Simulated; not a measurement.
A run of the program is set up as follows.

Contents of input.yaml:

```yaml
crystal:
  lattice:
    - [2.73593, 0.0, 0.0]
    - [0.0, 2.73593, 0.0]
    - [0.0, 0.0, 2.73593]
  atoms:
    - { symbol: B, position: [0.5, 0.5, 0.5] }
    - { symbol: Ir, position: [0.0, 0.0, 0.0] }
hamiltonian:
  xc: pbesol
  pseudopotentials: { kind: paw }
kpoints:
  mp_grid: { grid: [10, 10, 10] }
scf:
  occupations: { method: fermi_dirac, width: 0.05 }
output:
  forces: true
  stress: true
  eigenvalues: true
relax:
  f_tol: 0.01
  max_steps: 40
  cell: { stress_tol: 0.05, p_target: 30.0 }
```

Potentials or basis: built-in PAW.

Run with:

```console
$ dft run input.yaml --threads 2 --pin off --max-ram 5632MiB --backend cpu --events-out ev --progress --plain --runs-dir out
```

Problem. Estimate the band gap on the k mesh.

Solution. None (metal or under the smearing width).

Problem. Estimate the space group after relaxing (to 0.05 Å).

Solution. Pm-3m (No. 221).

Problem. Estimate the relaxed cell.

Solution. a = 2.652 Å, b = 2.652 Å, c = 2.652 Å, α = 90.00°, β = 90.00°, γ = 90.00°.

Step by step:
| step | energy change (eV) | largest force (eV/Å) | volume (Å³) |
| --- | --- | --- | --- |
| 1 | 0.0000 | 0.0000 | 20.48 |
| 2 | 0.3902 | 0.0000 | 17.63 |
| 3 | 0.0753 | 0.0000 | 18.81 |
| 4 | 0.1007 | 0.0000 | 18.66 |
| 5 | 0.1032 | 0.0000 | 18.65 |
| 6 | 0.1048 | 0.0000 | 18.65 |

Caveat: the plane-wave basis is chosen anew once the cell has moved, so the energies of steps on either side of that aren't comparable; the PAW data sets come from PBE, with cores solved anew for the run's functional, which leaves a small shift of forces and pressure. Spin-orbit coupling is left out, which matters for the levels of Ir.

Timing: the PBEsol cell relaxation behind this (2 atoms in its input) took 3.4 s on 2 threads of Arm Neoverse V2, with a peak memory of 0.29 GiB. The host was shared, so the time is rough. The program was a development build.
